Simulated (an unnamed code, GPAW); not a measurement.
## A script for SrZn₂As₂ (GLLB-SC)

These are simulated results from GPAW 26.7.0, not measurements. The cell was built from a prototype and was relaxed with r2SCAN in plane waves (unnamed code). It may be hypothetical. All runs are without spin polarisation.

It is trigonal, P-3m1 (No. 164); a = 4.216 Å, c = 7.267 Å in the conventional setting, 22.37 Å³ an atom. Around Sr lie 6 As at 3.14 Å; around Zn lie 4 As at 2.54–2.59 Å; around As lie 4 Zn at 2.54–2.59 Å and 3 Sr at 3.14 Å.

GLLB-SC is a model potential. Its fundamental gap is the Kohn-Sham gap plus a derivative discontinuity, which the script evaluates at the band edges among the listed k points. Its total energy isn't variational and serves nothing here.

Input script:

```python
import json
from ase import Atoms
from gpaw import GPAW, PW, FermiDirac

atoms = Atoms(['Sr', 'Zn', 'Zn', 'As', 'As'],
              cell=[[4.215624, 0.0, -0.0], [-2.107812, 3.650838, 0.0], [-0.0, 0.0, 7.26719]],
              scaled_positions=[[-0.0, 0.0, 0.0], [0.333333, 0.666667, 0.628422], [0.666667, 0.333333, 0.371578], [0.333333, 0.666667, 0.272105], [0.666667, 0.333333, 0.727895]],
              pbc=True)
calc = GPAW(mode=PW(400), xc='GLLBSC', kpts={'size': (6, 6, 2), 'gamma': True},
            occupations=FermiDirac(0.02), maxiter=100, legacy_gpaw=True, txt='gpaw.txt')
atoms.calc = calc
res = {'energy': atoms.get_potential_energy(force_consistent=True)}
res['electrons'] = calc.get_number_of_electrons()
res['k'] = calc.get_ibz_k_points().tolist()
res['levels'] = [calc.get_eigenvalues(kpt=i).tolist() for i in range(len(res['k']))]
points = [[0.0, 0.0, 0.0], [0.5, 0.0, 0.0], [0.333333, 0.333333, 0.0], [0.0, 0.0, 0.5], [0.5, 0.0, 0.5], [0.333333, 0.333333, 0.5], [0.0, 0.0, 0.101563]]
bands = calc.fixed_density(kpts=points, symmetry='off', nbands=round(res['electrons']) // 2 + 6, convergence={'bands': -2}, txt='bands.txt')
res['points'] = [bands.get_eigenvalues(kpt=i).tolist() for i in range(len(points))]
homo, lumo = bands.get_homo_lumo()
potential = calc.hamiltonian.xc.response.calculate_discontinuity_potential(homo, lumo)
res['discontinuity'] = bands.hamiltonian.xc.response.calculate_discontinuity(potential)
json.dump(res, open('results.json', 'w'))
print('free energy (eV):', round(res['energy'], 5))
```

Command: `python run.py`.

The log gpaw.txt, trimmed of paths, versions and times, then the last line on the terminal. An iter line gives the energy in eV and the logarithms of the changes of orbitals (plane waves alone) and density (c: converged):

```
___ ___ ___ _ _ _
 |   |   |_  | | | |

 | | | | | . | | | |

 |__ |  _|___|_____|  26.7.0
 |___|_|

Input parameters:
  kpts: {gamma: True,
         size: (6, 6, 2)}
  maxiter: 100
  mode: {ecut: 400.0,
         name: pw}
  occupations: {fixmagmom: False,
                name: fermi-dirac,
                width: 0.02}
  xc: GLLBSC

System changes: positions, numbers, cell, pbc, initial_charges, initial_magmoms

Initialize ...

species:
  Sr:
    name:    Strontium
    Z:       38.0
    valence: 10
    core:    28
    charge:  0.0  # [|e|]
    compensation charges:
      type: gauss
      rc: 0.40  # [Å]
      lmax: 2
    cutoffs:
      filter: 2.39  # [Å]
      core: 1.82  # [Å]
    projectors
    | kind |    occ | energy [eV] | rcut [Å] |

    |------|--------|-------------|----------|

    |   4s |  2.000 |     -40.757 |    1.291 |

    |   5s |  2.000 |      -5.012 |    1.291 |

    |   4p |  6.000 |     -22.709 |    1.291 |

    |    p |        |       4.502 |    1.291 |

    |    d |        |       0.000 |    1.254 |

    Using partial waves for Sr as LCAO basis

  Zn:
    name:    Zinc
    Z:       30.0
    valence: 12
    core:    18
    charge:  0.0  # [|e|]
    compensation charges:
      type: gauss
      rc: 0.37  # [Å]
      lmax: 2
    cutoffs:
      filter: 2.14  # [Å]
      core: 2.23  # [Å]
    projectors
    | kind |    occ | energy [eV] | rcut [Å] |

    |------|--------|-------------|----------|

    |   4s |  2.000 |      -8.797 |    1.286 |

    |   4p |  0.000 |      -3.452 |    1.270 |

    |   3d | 10.000 |     -13.837 |    1.180 |

    |    s |        |      18.415 |    1.286 |

    |    p |        |      23.759 |    1.270 |

    |    d |        |      13.374 |    1.180 |

    Using partial waves for Zn as LCAO basis

  As:
    name:    Arsenic
    Z:       33.0
    valence: 5
    core:    28
    charge:  0.0  # [|e|]
    compensation charges:
      type: gauss
      rc: 0.33  # [Å]
      lmax: 2
    cutoffs:
      filter: 1.87  # [Å]
      core: 2.96  # [Å]
    projectors
    | kind |    occ | energy [eV] | rcut [Å] |

    |------|--------|-------------|----------|

    |   4s |  2.000 |     -16.478 |    1.058 |

    |   4p |  3.000 |      -7.456 |    1.058 |

    |    s |        |      10.734 |    1.058 |

    |    p |        |      19.755 |    1.058 |

    |    d |        |       0.000 |    1.058 |

    Using partial waves for As as LCAO basis

Reference energy: -307005.902968  # eV

Spin-paired calculation

Convergence criteria:
 Maximum [total energy] change in last 3 cyles: 0.0005 eV / valence electron
 Maximum integral of absolute [dens]ity change: 0.0001 electrons / valence electron
 Maximum integral of absolute [eigenst]ate change: 4e-08 eV^2 / valence electron
 Maximum number of scf [iter]ations: 100
 (Square brackets indicate name in SCF output, whereas a 'c' in
 the SCF output indicates the quantity has converged.)

Symmetries present (total): 2

  ( 1  0  0)  (-1  0  0)
  ( 0  1  0)  ( 0 -1  0)
  ( 0  0  1)  ( 0  0 -1)

72 k-points: 6 x 6 x 2 Monkhorst-Pack grid + [1/12,1/12,1/4]
40 k-points in the irreducible part of the Brillouin zone
       k-points in crystal coordinates                weights
   0:     0.00000000    0.00000000    0.00000000          1/72
   1:     0.00000000    0.00000000    0.50000000          1/72
   2:     0.00000000    0.16666667    0.00000000          2/72
   3:     0.00000000    0.16666667    0.50000000          2/72
   4:     0.00000000    0.33333333    0.00000000          2/72
   5:     0.00000000    0.33333333    0.50000000          2/72
   6:     0.00000000    0.50000000    0.00000000          1/72
   7:     0.00000000    0.50000000    0.50000000          1/72
   8:     0.16666667   -0.33333333    0.00000000          2/72
   9:     0.16666667   -0.33333333    0.50000000          2/72
          ...
  39:     0.50000000    0.50000000    0.50000000          1/72

Wave functions: Plane wave expansion
  Cutoff energy: 400.000 eV
  Number of coefficients (min, max): 2004, 2064
  Pulay-stress correction: 0.000000 eV/Ang^3 (de/decut=0.000000)
  Using FFTW library
  ScaLapack parameters: grid=1x1, blocksize=None
  Wavefunction extrapolation:
    Improved wavefunction reuse through dual PAW basis

Occupation numbers: Fermi-Dirac:
  width: 0.0200  # eV

Eigensolver
   Davidson(niter=2)

Densities:
  Coarse grid: 20*20*35 grid
  Fine grid: 40*40*70 grid
  Total Charge: 0.000000

Density mixing:
  Method: separate
  Backend: msr1
  Linear mixing parameter: 0.05
  old densities: 10
  Width of damping distribution: 1.1
  Damping of long wavelength oscillations: 20

Hamiltonian:
  XC and Coulomb potentials evaluated on a 40*40*70 grid
  Using the GLLBSC Exchange-Correlation functional
  External potential:
    NoExternalPotential

XC parameters: GLLBSC functional being used consists of
  -----------------------------------------------------------------------
  | Weight | Module     | Description                                   |

  -----------------------------------------------------------------------
  |  1.000 | SCREENING  | GGA_X_PBE_SOL with 2 nearest neighbor stencil |

  |  1.000 | RESPONSE   | eps=0.0500 eV                                 |

  |  1.000 | XC         | GGA_C_PBE_SOL with 2 nearest neighbor stencil |

  -----------------------------------------------------------------------

Total number of cores used: 1

Number of atoms: 5
Number of atomic orbitals: 31
Number of bands in calculation: 31
Number of valence electrons: 44
Bands to converge: occupied

... initialized

Initializing position-dependent things.

Density initialized from atomic densities
Creating initial wave functions:
  31 bands from LCAO basis set
Positions:
   0 Sr     0.000000    0.000000    0.000000    ( 0.0000,  0.0000,  0.0000)
   1 Zn    -0.000002    2.433893    4.566862    ( 0.0000,  0.0000,  0.0000)
   2 Zn     2.107814    1.216945    2.700328    ( 0.0000,  0.0000,  0.0000)
   3 As    -0.000002    2.433893    1.977439    ( 0.0000,  0.0000,  0.0000)
   4 As     2.107814    1.216945    5.289751    ( 0.0000,  0.0000,  0.0000)

Unit cell:
           periodic     x           y           z      points  spacing
  1. axis:    yes    4.215624    0.000000   -0.000000    20     0.1825
  2. axis:    yes   -2.107812    3.650838    0.000000    20     0.1825
  3. axis:    yes   -0.000000    0.000000    7.267190    35     0.2076

  Lengths:   4.215624   4.215624   7.267190
  Angles:   90.000000  90.000000 119.999996

Effective grid spacing dv^(1/3) = 0.1999

iter:   1   -19.100113
iter:   2   -20.018955   -0.96  -1.24
iter:   3   -18.396922   -1.74  -1.13
iter:   4   -17.740239   -2.21  -1.50
iter:   5   -17.511696   -2.74  -1.68
iter:   6   -17.495328   -3.02  -1.56
iter:   7   -17.568580   -3.70  -1.69
iter:   8   -17.590336   -4.47  -1.73
iter:   9   -17.642513   -3.98  -1.79
iter:  10   -17.814490   -3.28  -1.87
iter:  11   -17.829314   -4.43  -2.29
iter:  12   -17.914220   -3.97  -2.45
iter:  13   -17.910522   -4.80  -3.36
iter:  14   -17.909459c  -6.61  -3.77
iter:  15   -17.907318c  -7.16  -4.13c
iter:  16   -17.907652c  -7.45c -4.28c

Converged after 16 iterations.

Energy contributions relative to reference atoms: (reference = -307005.902968)

Kinetic:       +119.898480
Potential:     -104.570900
External:        +0.000000
XC:             -33.399002
Entropy (-ST):   -0.000001
Local:           +0.163771
SIC:             +0.000000
--------------------------
Free energy:    -17.907652
Extrapolated:   -17.907652

GLLBSC response reference energy: 5.25502 eV (from HOMO)

Showing only first 2 kpts
 Kpt  Band  Eigenvalues  Occupancy
  0    20      5.25498    1.99993
  0    21      5.25499    1.99993
  0    22      5.65020    0.00014
  0    23      6.34176    0.00000

  1    20      4.65681    2.00000
  1    21      4.65681    2.00000
  1    22      5.71739    0.00000
  1    23      7.10018    0.00000

Fermi level: 5.45919

Gap: 0.395 eV
Transition (v -> c):
  (s=0, k=0, n=21, [0.00, 0.00, 0.00]) -> (s=0, k=0, n=22, [0.00, 0.00, 0.00])
No difference between direct/indirect transitions

free energy (eV): -17.90765
```

The gap in the log is over the mesh alone; results.json adds the listed points. GLLB-SC gives a gap of 0.56 eV (0.395 eV Kohn-Sham over the listed points plus 0.168 eV discontinuity). On the same cell, plane-wave PBE (unnamed code, 12×12×4 k points and the special points) gives a gap of 0.32 eV and r2SCAN a gap of 0.72 eV; on shared hosts these took about 13 and 31 core-seconds on the 5-atom cell. Semilocal gaps usually lie below measured ones.

Spin-orbit coupling is left out.
